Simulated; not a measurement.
Level of theory: DFT PBE, scalar-relativistic, plane waves, PAW, and for the lanthanide a 4f-in-core norm-conserving potential. Settings: cutoff 690 eV, Γ-centred meshes spaced at most about 0.3 Å⁻¹, and about 0.25 Å⁻¹ or finer for metals (2π included), Gaussian smearing. No spin polarisation.

These are static total energies at zero pressure.

**Question.** Order these relaxed structures of Tm₃F by energy, lowest first, with the energy over the lowest of them.
1. Space group Amm2 (No. 38), orthorhombic, a = 3.534 Å, b = 3.520 Å, c = 16.920 Å. Tm on its first site has 12 Tm at 3.42–3.53 Å; Tm on its second site is surrounded by 2 F at 2.28 Å, 8 Tm at 3.51–3.53 Å and 2 Tm at 4.06 Å; Tm on its third site has 1 F at 2.22 Å, 8 Tm at 3.42–3.53 Å and 2 Tm at 4.06 Å; F is surrounded by 3 Tm at 2.22–2.28 Å.
2. Space group P4/mmm (No. 123), tetragonal, a = 3.311 Å, c = 8.662 Å. Around Tm on a site of symmetry 4/mmm lie 12 Tm at 3.31–3.41 Å; Tm on a site of symmetry 4mm has 4 F at 2.99 Å, 8 Tm at 3.31–3.41 Å and 1 Tm at 3.71 Å; F has 8 Tm at 2.99 Å and 4 F at 3.31 Å.
3. Space group Pm-3m (No. 221), cubic, a = 4.703 Å. Tm has 4 F at 3.33 Å and 8 Tm at 3.33 Å; F has 12 Tm at 3.33 Å.

**Answer.** 1 (0 meV/atom), 2 (351 meV/atom), 3 (973 meV/atom). Counting Tm atoms around F (those within 1.25 times the shortest such distance or 1.15 times the sum of covalent radii; the shortest distance is added where it is long for a bond): cell 1 has F 3; cell 2 has F 8 from 3.0 Å; cell 3 has F 12 from 3.3 Å. Origin: cell 1, invented, then shaken at random and relaxed again; cell 2 and cell 3, invented. Shaken at random and relaxed again, cell 2 falls into cell 1, 0.35 eV/atom lower, so it is a saddle point or a shallow minimum.

Cells without such a test can be saddle points. Some structure types and database cells were kept out of the candidates from the start, so a known form may be missing.

The lanthanide is trivalent by construction, without f bands, f moments or other valences.
